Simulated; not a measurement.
Level of theory: DFT PBE, scalar-relativistic, plane waves, PAW. All cells share a 420 eV cutoff and Γ-centred k meshes spaced at most about 0.3 Å⁻¹ (about 0.25 or finer for metals, 2π included). Collinear spin in cells that started with moments and kept them past the coarse steps, no spin elsewhere.

All energies are static (0 K, no zero-point motion). All come from trial cells, and lower structures may exist.

Question: Which of these relaxed structures of Sc3Ge is the lowest in energy?
A. Space group Pm-3m (No. 221), cubic, a = 4.364 Å. Sc has 4 Ge at 3.09 Å and 8 Sc at 3.09 Å; Ge has 12 Sc at 3.09 Å.
B. Space group P4/mmm (No. 123), tetragonal, a = 3.335 Å, c = 7.879 Å. Sc on a site of symmetry 4/mmm is surrounded by 12 Sc at 3.26–3.34 Å and 2 Ge at 3.94 Å; Sc on a site of symmetry 4mm has 4 Ge at 2.90 Å and 9 Sc at 3.26–3.38 Å; around Ge lie 8 Sc at 2.90 Å, 4 Ge at 3.34 Å and 2 Sc at 3.94 Å.
C. Space group P-6m2 (No. 187), hexagonal, a = 3.266 Å, c = 9.708 Å. Around Sc on a site of symmetry -6m2 lie 12 Sc at 3.25–3.27 Å; Sc on a site of symmetry 3m has 3 Ge at 2.90 Å and 9 Sc at 3.25–3.27 Å; Ge is surrounded by 6 Sc at 2.90 Å and 6 Ge at 3.27 Å.
D. Space group Pmma (No. 51), orthorhombic, a = 7.384 Å, b = 3.220 Å, c = 7.329 Å. Sc on a site of symmetry mm2 is surrounded by 1 Ge at 2.95 Å, 10 Sc at 3.22–3.27 Å and 2 Sc at 3.72 Å; Sc on a site of symmetry m is surrounded by 4 Ge at 2.87–3.01 Å and 8 Sc at 3.11–3.27 Å; Ge has 9 Sc at 2.87–3.01 Å and 2 Ge at 3.22 Å.

Answer: A. It has the Cu3Au (L1_2) type, space group Pm-3m (No. 221); the next, D, with space group Pmma (No. 51), lies 43 meV/atom higher. Largest moments: A 0.5 μB, D no spin, B no spin, C no spin. Counting Sc atoms around Ge (those within 1.25 times the shortest such distance or 1.15 times the sum of covalent radii), the lowest has Ge 12 and the next has Ge 9.

A magnetic state wasn't ruled out in cells without spin, among them Pmma, P4/mmm, P-6m2. The magnetic state reached may not be the lowest. Cells relaxed within their symmetry can be saddle points. The Pmma cell of Sc3Ge came from shaking the P4/mmm one. Some structure types and database cells were kept out of the candidates from the start, so a known form may be missing.

Time and hardware: 4 of the runs behind this (PBE cell relaxation; inputs of 4 to 8 atoms) needed 2.4 to 8.4 min of wall time each, on one thread of Arm Neoverse V1. Launch command: `dft run input.yaml --threads 1 --pin off --max-ram 2560MiB --backend cpu --events-out ev --progress --plain --runs-dir out`. The hosts were shared with other jobs. The program was a development build.
